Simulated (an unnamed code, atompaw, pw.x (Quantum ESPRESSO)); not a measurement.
**W (Z = 74): does the PAW (atompaw) potential hold in the solid?**

```
Element                 : tungsten (W)
Generator               : atompaw 4.2.0.5
Type                    : PAW
Functional              : LDA (PW92)
Relativity              : scalar-relativistic
Frozen core             : [Kr] 4d10 4f14
Valence charge          : 14
Reference configuration : 5s2 5p6 5d5 6s1 6p0
Partial waves           : 5s (bound): rc 1.30 bohr; 6s (bound): rc 2.18 bohr; 5p (bound): rc 1.75 bohr; 6p (bound, empty): rc 1.80 bohr; 5d (bound): rc 2.50 bohr; 5d channel at 1.7 Ry: rc 2.50 bohr
Local potential         : bessel scheme, radius 2.30 bohr
Core correction         : smooth core density matched at 1.40 bohr
Augmentation charge     : sinc compensation charge, radius 2.35 bohr; PAW radius 2.50 bohr; waves and projectors: custom rrkj vanderbiltortho
```

Atomic tests: cutoffs needed: 30 Ry and 50 Ry (the cutoffs (Ry, on a coarse ladder) from which the occupation-weighted sum of valence levels, in a spherical-Bessel basis at the reference potential, stays within 10 and 1 mRy of its value at 400 Ry); ghost test: no extra level below or beside the all-electron valence levels (s, p, d, f tested) (spherical-Bessel basis up to 400 Ry, 20 bohr box); lowest eigenvalue of the overlap operator: 0.08 (s channel).

Crystal test: bcc W in pw.x 7.5, no spin, 15³ k-points, Fermi–Dirac smearing 0.01 Ry, cutoffs 60/600 Ry. The reference is all-electron LAPW (unnamed code) with the same functional, mesh and smearing; V0 and B0 come from Birch–Murnaghan fits to the pressures at five volumes. Errors are pseudo minus all-electron; Δ is the rms difference of the E(V) curves that follow from these fits, minima aligned, over ±6 % about the mean V0. Mesh and smearing are coarse, so the numbers serve the comparison and aren't converged zero-temperature values; the lattice is a test structure that the element need not adopt.

All-electron: a0 = 3.136 Å (V0 = 15.41 Å³/atom), B0 = 332.7 GPa.

How far does the potential miss the all-electron equation of state?

mean pressure error (GPa): +1.75; a0 (Å): 3.141; a0 error (%): +0.17; B0 error (%): +1.2; Δ (meV/atom): 5.8.

```csv
V (Å³/atom),P all-electron (GPa),P pseudo (GPa)
14.659,18.54,20.90
15.044,8.50,10.51
15.430,-0.34,1.37
15.816,-8.12,-6.67
16.201,-14.96,-13.72
```

At the middle volume, how do free energy and pressure move when the wave cutoff is lowered (ecutrho held at 600 Ry)?

```tsv
cutoff (Ry)	shift of F (meV/atom)	shift of P (GPa)
27	+391.0	-12.06
36	+82.8	-2.93
48	+8.4	-0.15
```

Input at the middle volume:

```
&control
  calculation='scf', prefix='x', pseudo_dir='./', outdir='./tmp', tstress=.true., disk_io='none'
/
&system
  ibrav=0, nat=1, ntyp=1, ecutwfc=60, ecutrho=600, nbnd=15,
  occupations='smearing', smearing='fd', degauss=0.01
/
&electrons
  conv_thr=1e-09, mixing_beta=0.4, electron_maxstep=70
/
ATOMIC_SPECIES
W 1.0 W.UPF
CELL_PARAMETERS angstrom
  -1.56832228 1.56832228 1.56832228
  1.56832228 -1.56832228 1.56832228
  1.56832228 1.56832228 -1.56832228
ATOMIC_POSITIONS crystal
W 0.0000 0.0000 0.0000
K_POINTS automatic
15 15 15 0 0 0
```

```bash
pw.x < W.scf.in > W.scf.out
```

Lines of the output:

```
Message from routine setup:
     using ibrav=0 with symmetry is DISCOURAGED, use correct ibrav instead
     lattice parameter (alat)  =       5.1333  a.u.
     unit-cell volume          =     104.1268 (a.u.)^3
     number of electrons       =        14.00
     number of Kohn-Sham states=           15
     kinetic-energy cutoff     =      60.0000  Ry
     charge density cutoff     =     600.0000  Ry
     scf convergence threshold =      1.0E-09
     Exchange-correlation= SLA PW NOGX NOGC
     number of k points=   120  Fermi-Dirac smearing, width (Ry)=  0.0100
     iteration #  1     ecut=    60.00 Ry     beta= 0.40
     total energy              =    -741.50815605 Ry
     estimated scf accuracy    <       0.08452926 Ry
     iteration #  2     ecut=    60.00 Ry     beta= 0.40
     total energy              =    -741.51192969 Ry
     estimated scf accuracy    <       0.02517419 Ry
     iteration #  3     ecut=    60.00 Ry     beta= 0.40
     total energy              =    -741.51608823 Ry
     estimated scf accuracy    <       0.01293778 Ry
     iteration #  4     ecut=    60.00 Ry     beta= 0.40
     total energy              =    -741.51589050 Ry
     estimated scf accuracy    <       0.00914930 Ry
     iteration #  5     ecut=    60.00 Ry     beta= 0.40
     total energy              =    -741.51621307 Ry
     estimated scf accuracy    <       0.00000607 Ry
     iteration #  6     ecut=    60.00 Ry     beta= 0.40
     total energy              =    -741.51627043 Ry
     estimated scf accuracy    <       0.00004441 Ry
     iteration #  7     ecut=    60.00 Ry     beta= 0.40
     total energy              =    -741.51626866 Ry
     estimated scf accuracy    <       0.00002605 Ry
     iteration #  8     ecut=    60.00 Ry     beta= 0.40
     total energy              =    -741.51626904 Ry
     estimated scf accuracy    <       0.00000034 Ry
     iteration #  9     ecut=    60.00 Ry     beta= 0.40
     total energy              =    -741.51626923 Ry
     estimated scf accuracy    <       0.00000023 Ry
     iteration # 10     ecut=    60.00 Ry     beta= 0.40
     total energy              =    -741.51626923 Ry
     estimated scf accuracy    <       0.00000016 Ry
     iteration # 11     ecut=    60.00 Ry     beta= 0.40
     total energy              =    -741.51626922 Ry
     estimated scf accuracy    <       0.00000010 Ry
     iteration # 12     ecut=    60.00 Ry     beta= 0.40
     total energy              =    -741.51626923 Ry
     estimated scf accuracy    <       0.00000003 Ry
     iteration # 13     ecut=    60.00 Ry     beta= 0.40
     total energy              =    -741.51626923 Ry
     estimated scf accuracy    <       0.00000001 Ry
     iteration # 14     ecut=    60.00 Ry     beta= 0.40
     total energy              =    -741.51626923 Ry
     estimated scf accuracy    <          2.4E-09 Ry
     iteration # 15     ecut=    60.00 Ry     beta= 0.40
     total energy              =    -741.51626923 Ry
     estimated scf accuracy    <          1.4E-09 Ry
     iteration # 16     ecut=    60.00 Ry     beta= 0.40
     the Fermi energy is    21.0393 ev
!    total energy              =    -741.51626923 Ry
     estimated scf accuracy    <          1.1E-10 Ry
     smearing contrib. (-TS)   =      -0.00225321 Ry
     The total energy is F=E-TS. E is the sum of the following terms:
     one-electron contribution =      -7.59827470 Ry
     hartree contribution      =      25.34037918 Ry
     xc contribution           =     -22.60224159 Ry
     ewald contribution        =    -120.33772921 Ry
     one-center paw contrib.   =    -616.31614970 Ry
     convergence has been achieved in  16 iterations
          total   stress  (Ry/bohr**3)                   (kbar)     P=       13.67
     Message from routine punch:
     Nothing written, as per user request (disk_io='none')
```

The run at the middle volume (120 k-points, 16 iterations) took about 36 s on one core of a shared host (Intel(R) Xeon(R) Platinum 8488C, 96 threads, 372 GiB, load 66).
